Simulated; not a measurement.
**TiSe$_{2}$, a known structure type with other elements, at an estimated volume**

```yaml
crystal:
  lattice:
    - [0.00000, 6.27142, 0.00000]
    - [3.62081, 0.00000, 0.00000]
    - [0.00000, 0.00000, 5.83073]
  atoms:
    - { symbol: Ti, position: [0.00000, 0.00000, 0.00000] }
    - { symbol: Ti, position: [0.50000, 0.50000, 0.00000] }
    - { symbol: Se, position: [0.33335, 0.99995, 0.25000] }
    - { symbol: Se, position: [0.83335, 0.49995, 0.25000] }
    - { symbol: Se, position: [0.16665, 0.50005, 0.75000] }
    - { symbol: Se, position: [0.66665, 0.00005, 0.75000] }
```

Level: PBE, with U_eff = 3.62 eV on Ti d (all-electron-ortho-atomic projectors), collinear spin; 420 eV; 3×5×3 Γ-centred mesh; methfessel-paxton occupations (width 0.1739 eV); the program, fixed geometry.

The state carries no moments; the state need not be the lowest.

(1) Is there a gap, and of what kind?

(2) Where is the largest force?

(3) Is the cell too large or too small?

(4) What do density and ELF say about some of the short contacts?

Origin: a known structure type with other elements, at an estimated volume, so it need not be a known compound. Caveats: wide smearing; the gap is not wide against the smearing.

Results:

(1) The gap is 0.08 eV, indirect or between spins (the least direct gap found is 0.20 eV).

(2) The largest is on Se5 (and as large on other atoms): 0.59 eV/Å, components (0.00, 0.01, -0.59). It makes 126° with the line to a nearest neighbour, Ti1 at 2.55 Å.

(3) The pressure is 5.3 GPa (compression positive), so with the atoms held at these fractions the cell would first expand. The principal stresses 4.1, 4.7, 7.1 GPa differ, so its shape would change too.

(4) Ti–Se at 2.55 Å: least valence density 0.43 e/Å³ and ELF 0.39 there. These are pseudo-fields; inside the PAW spheres they differ from the all-electron ones.

Timing: the run behind this (6 atoms in its input) took 3.1 min of wall time on one thread (processor not recorded). The program was a development build.
